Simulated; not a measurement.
**Calculated with an electronic-structure code: GdB2, settings compared**

input.yaml:

```yaml
crystal:
  lattice:
    - [2.80604328, 5.61208656, 2.80604328]
    - [2.80604328, 0.0, 2.80604328]
    - [-2.80604328, 0.0, 2.80604328]
  atoms:
    - { symbol: Gd, position: [0.0, 0.0, 0.0], spin: -6.9 }
    - { symbol: Gd, position: [0.5, 0.0, 0.5], spin: 6.9 }
    - { symbol: B, position: [0.25, 0.25, 0.0] }
    - { symbol: B, position: [0.75, 0.25, 0.5] }
    - { symbol: B, position: [0.25, 0.75, 0.5] }
    - { symbol: B, position: [0.75, 0.75, 0.0] }
kpoints:
  mp_grid: { grid: [6, 6, 6], shift: [0, 0, 0] }
magnetization:
  spin_polarized: true
scf:
  occupations: { method: methfessel_paxton, width: 0.0371 }
hamiltonian:
  pseudopotentials: { kind: paw }
  xc: pbe
  hubbard:
    projectors: all-electron-ortho-atomic
    sites: [{ species: Gd, l: f, u_eff: 6.87 }]
basis:
  ecutwfc: 420
output:
  forces: true
  stress: true
  eigenvalues: true
```

Launch command:

```bash
dft run input.yaml --threads 1 --pin off --max-ram 2560MiB --backend cpu --events-out ev --progress --plain --runs-dir out
```

Origin of the cell: a known structure type with other elements, at an estimated volume, so it need not be a known compound.

Output of this run (shortened):

```
SCF iter   1: F=—  HF=-19279.804158 eV  Δρ=3.88e-2  dr2=1.70e0  dr2_m=6.93e-1  M=0.000 μB ∫|m|=14.341 μB  defer=130
SCF iter   2: F=—  HF=-19279.697899 eV  Δρ=2.88e-2  dr2=7.55e-1  dr2_m=4.30e-1  M=-0.000 μB ∫|m|=14.390 μB
SCF iter   3: F=—  HF=-19279.994635 eV  Δρ=5.65e-3  dr2=7.47e-2  dr2_m=4.21e-3  M=-0.000 μB ∫|m|=14.509 μB
SCF iter   4: F=—  HF=-19279.933276 eV  Δρ=2.03e-3  dr2=1.08e-2  dr2_m=8.94e-4  M=-0.000 μB ∫|m|=14.516 μB
SCF iter   5: F=—  HF=-19279.936533 eV  Δρ=6.59e-4  dr2=1.68e-3  dr2_m=1.23e-4  M=0.000 μB ∫|m|=14.532 μB
[… 2 lines left out …]
SCF iter   1: F=—  HF=-19279.937499 eV  Δρ=5.83e-5  dr2=1.31e-5  dr2_m=4.03e-7  M=0.000 μB ∫|m|=14.534 μB
SCF iter   2: F=—  HF=-19279.937518 eV  Δρ=1.04e-4  dr2=2.84e-5  dr2_m=1.54e-6  M=0.000 μB ∫|m|=14.533 μB
SCF iter   3: F=—  HF=-19279.937505 eV  S|Δr|=    0.00e0  Δρ=4.02e-5  dr2=5.72e-6  dr2_m=1.43e-7  M=0.000 μB ∫|m|=14.533 μB
SCF iter   4: F=—  HF=-19279.937503 eV  S|Δr|=    0.00e0  Δρ=1.09e-5  dr2=6.07e-7  dr2_m=4.62e-9  M=0.000 μB ∫|m|=14.533 μB
SCF iter   5: F=-19279.937503 eV  HF=-19279.937503 eV  S|Δr|=    0.00e0  Δρ=1.87e-6  dr2=1.04e-8  dr2_m=7.52e-10  M=0.000 μB ∫|m|=14.533 μB
SCF 1 converged in 5 iterations: F = -19279.937503 eV  dr2 = 1.04e-8
the search or the solves at the SCF's close seem to have found levels that the self-consistency loop had missed (the run counts 2). By its estimate they hold under 1e-12 electrons; where the […]
this state was not tested for a lower state beside it, because cold or Methfessel-Paxton smearing, or corrected tetrahedra, fill the levels in a way that the test cannot read (fill_not_monotonic; see scf.lower_state_search)
SCF converged after 12 iterations (7 of them in the search for the orbital order of the open f shells)
Magnetization: 0.0000 μB (24.0000 up, 24.0000 down)
Absolute magnetization: 14.5353 μB (∫|ρ↑−ρ↓|, with the PAW one-centre terms)
Spin contamination: 7.1589 ħ² per cell (⟨S²⟩ above its minimum at these occupations)
Per-site moments (μB) at R_I (Å): [(-6.916493, 1.002418), (6.916494, 1.002418), (4.282e-7, 1.002418), (4.282e-7, 1.002418), (4.282e-7, 1.002418), (4.282e-7, 1.002418)]
Free energy (F): -19279.937503 eV
Harris-Foulkes:  -19279.937503 eV  (|F-HF|=3.17e-9)
Internal energy: -19279.937989 eV  (E = F + TS)
E sigma→0 (E₀):  -19279.937624 eV
Entropy (-TS):   0.000486 eV (0.081 meV/atom)
Fermi energy:    11.289436 eV
--- Per-component energies (eV) ---
  E_band       = -22.489372
  E_kinetic    = 996.199807
  E_local      = -4430.004973  (includes V_loc(G=0)·N_el)
  E_nonlocal   = 619.047961
  E_hartree    = 1854.545719
  E_xc         = -597.133598
  E_vxc        = -661.254844  (∫ρ·V_xc dr)
  E_hubbard    = 0.393126  (on-site DFT+U / exact-exchange correction)
  E_vhub       = -47.303499  (the Hubbard potential's part of the band-sum identity)
  E_paw        = -13204.932959  (= ΣΔE_a)
  E_vpaw       = -208.269902  (= ΣTr[D̂ρ^β])
  E_aug_tail   = -0.000007  (compensation charges beyond the density's cutoff)
[… 7 lines left out …]
  atom   3  B      0.000000     0.000003     0.000000
  atom   4  B      0.000000    -0.000003     0.000000
  atom   5  B      0.000000     0.000003     0.000000
  atom   6  B      0.000000    -0.000003     0.000000
  max |Σ_I F_I| component: 1.73e-18 eV/Å
--- Stress (GPa, compression-positive) ---
       13.971792      -0.000000      -0.000000
       -0.000000      13.806014       0.000000
       -0.000000       0.000000      13.971792
  P = ⅓ Tr σ = 13.9165 GPa (139.165 kbar)
Occupation matrices written to <dir>
```

The same input was run again with these changes:

1. `hamiltonian.hubbard` { projectors: all-electron-ortho-atomic, sites: [{ species: Gd, l: f, u_eff: 6.87 }] } → { sites: [{ species: Gd, l: f, u_eff: 6.0 }], double_counting: fll }; `basis.ecutwfc` 420 → "40.4 Ry"
2. `scf.initial_density.chi_scale` default → 0.0
3. `hamiltonian.xc` pbe → revpbe; `scf.occupations.width` 0.0371 → 0.01
4. `basis.ecutrho_ratio` default → 8; `scf.occupations.method` methfessel_paxton → gaussian; `scf.occupations.width` 0.0371 → 0.3

```csv
run,end,SCF iterations,P (GPa),max force component (eV/Å),moment (μB),ΔE(σ→0) (meV/atom)
base,converged,12,13.92,0.000,0.00,0
1,converged,12,13.66,0.000,0.00,–
2,converged,12,13.92,0.000,0.00,0.00
3,converged,11,15.72,0.000,0.00,–
4,converged,10,14.01,0.000,0.00,-0.81
```

Energies are compared only where functional, datasets, charge and starting cell are the same.

Caveats of the base run: no spin-orbit coupling, though heavy elements are present; one start, so the magnetic state may not be the lowest; the k mesh is coarse if the cell is a metal.

Run 3: forces of this functional can be a tenth off on datasets made under PBE.
Run 4: wide smearing.

Time of the base run: 37 s on 1 thread of Intel(R) Xeon(R) Platinum 8375C CPU @ 2.90GHz (Ice Lake), with other jobs on the host, peak memory 0.69 GiB, from the program's own first density.
